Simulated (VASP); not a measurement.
# CuI: G0W0 on PBE, by volume over the given one and cell

CuI, F-43m (no. 216), 2 atoms in the cell. PBE, GW; PAW potentials I_GW, Cu_GW (PBE set).

| Volume over the given one | Cell | Quasiparticle gap on the mesh (eV) | Gap of the starting point on the mesh (eV) | Quasiparticle gap at the zone centre (eV) | Starting gap at the zone centre (eV) | Correction of the gap between the band edges on the mesh (eV) | Time (s) |
|---|---|---|---|---|---|---|---|
| 0.94 | scale = 0.94 | 2.30 | 1.28 | 2.30 | 1.28 | 1.02 | 54 |
| 0.97 | scale = 0.97 | 2.21 | 1.19 | 2.21 | 1.19 | 1.02 | 53 |
| 1 | as given | 2.12 | 1.11 | 2.12 | 1.11 | 1.01 | 53 |
| 1.03 | scale = 1.03 | 2.05 | 1.03 | 2.05 | 1.03 | 1.01 | 51 |

Limits: spin-orbit coupling is left out, which can change the gap by several tenths of an eV or more with I; the gaps are those between levels on the mesh, so a band edge that lies off it isn't seen.

## Input of the first row

INCAR.step1:
```
SYSTEM = CuI
ALGO = Normal ; EDIFF = 1E-8
ENCUT = 500 ; GGA = PE
ISMEAR = 0 ; KPAR = 4
LASPH = .TRUE. ; LCHARG = .FALSE.
LREAL = .FALSE. ; LWAVE = .TRUE.
NELM = 150 ; PREC = Accurate
SIGMA = 0.05
```

INCAR.step2, as INCAR.step1 but for:
```
- ALGO = Normal
- NELM = 150
+ ALGO = Exact
+ ISTART = 1
+ LOPTICS = .TRUE.
+ NBANDS = 184
+ NELM = 1
```

INCAR.step3:
```
SYSTEM = CuI
ALGO = EVGW0 ; ENCUT = 500
ENCUTGW = 130 ; GGA = PE
ISMEAR = 0 ; ISTART = 1
KPAR = 4 ; LASPH = .TRUE.
LCHARG = .FALSE. ; LREAL = .FALSE.
LWAVE = .FALSE. ; NBANDS = 184
NBANDSGW = 13 ; NELMGW = 1
NOMEGA = 96 ; OMEGAMAX = 20
PREC = Accurate ; PRECFOCK = Fast
SIGMA = 0.05
```

KPOINTS:
```
k-points
0
Gamma
  4 4 4
```

POSCAR:
```
CuI
1.0
    0.0000000000      2.9696152886      2.9696152886
    2.9696152886      0.0000000000      2.9696152886
    2.9696152886      2.9696152886      0.0000000000
I Cu
1 1
Direct
    0.0000000000      0.0000000000      0.0000000000
    0.7500000000      0.7500000000      0.7500000000
```

Commands (each step's output is kept before the next begins):
```
cat potpaw_PBE.64/I_GW/POTCAR potpaw_PBE.64/Cu_GW/POTCAR > POTCAR
cp INCAR.step1 INCAR
mpirun -np 4 vasp_std > vasp.out
cp INCAR.step2 INCAR
mpirun -np 4 vasp_std > vasp.out
cp INCAR.step3 INCAR
mpirun -np 4 vasp_std > vasp.out
```

VASP 6.6.1 took 54 s on 4 cores (Intel Xeon 6975P-C (Granite Rapids)), a shared host.
